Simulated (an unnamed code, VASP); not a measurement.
**Be4Te in VASP and in the unnamed code**

```xyz
5
Lattice="-2.7731 2.7731 2.7731 2.7731 -2.7731 2.7731 2.7731 2.7731 -2.7731" Properties=species:S:1:pos:R:3 pbc="T T T"
Be    1.3866    1.3866    1.3866
Be    1.3866    1.3866   -1.3866
Be    1.3866   -1.3866    1.3866
Be   -1.3866    1.3866    1.3866
Te    0.0000    0.0000    0.0000
```

Alike in both runs: task relaxation of cell and atoms; functional PBE; k mesh 10 × 10 × 10; occupations gaussian, width 0.1 eV; no spin polarisation.

|  | VASP | unnamed code |
| --- | --- | --- |
| version | VASP 6.6.1 | unnamed code |
| potentials or method | VASP PAW PBE potentials, release 64 (Be, Te) | scalar-relativistic, plane waves, PAW |
| plane-wave cutoff (eV) | 600 | 420 |
| valence electrons in the cell | 14 | 24 |

```csv
,VASP,unnamed code,unnamed code less VASP
"gap on the k mesh at the Fermi level, each at its own relaxed structure (eV)",none,none,-
relaxed volume (Å³/atom),17.20,17.18,-0.020
relaxed cell length with the largest relative difference (Å),4.816,4.814,-0.0019
```

A gap of «none» marks a metal or a gap that the smearing closes. The two sets of potentials don't hold the same shells in valence.

Spin-orbit coupling is left out, which matters for the levels of Te.

Run times:

|  | VASP | unnamed code |
| --- | --- | --- |
| wall time | not given | 15 s |
| run on | 1 core | 1 thread |
| processor | Intel Xeon 6975P-C (Granite Rapids) | Arm Neoverse V1 |
| launch command | `mpirun -np 1 vasp_std > vasp.out` | `dft run input.yaml --threads 1 --pin off --max-ram 2048MiB --backend cpu --events-out ev --progress --plain --runs-dir out` |

Each time is that of a single run on a shared host, so it is rough. The unnamed code's time covers its whole relaxation, of 3 steps. The unnamed code was a development build. These times show the scale of the cost.
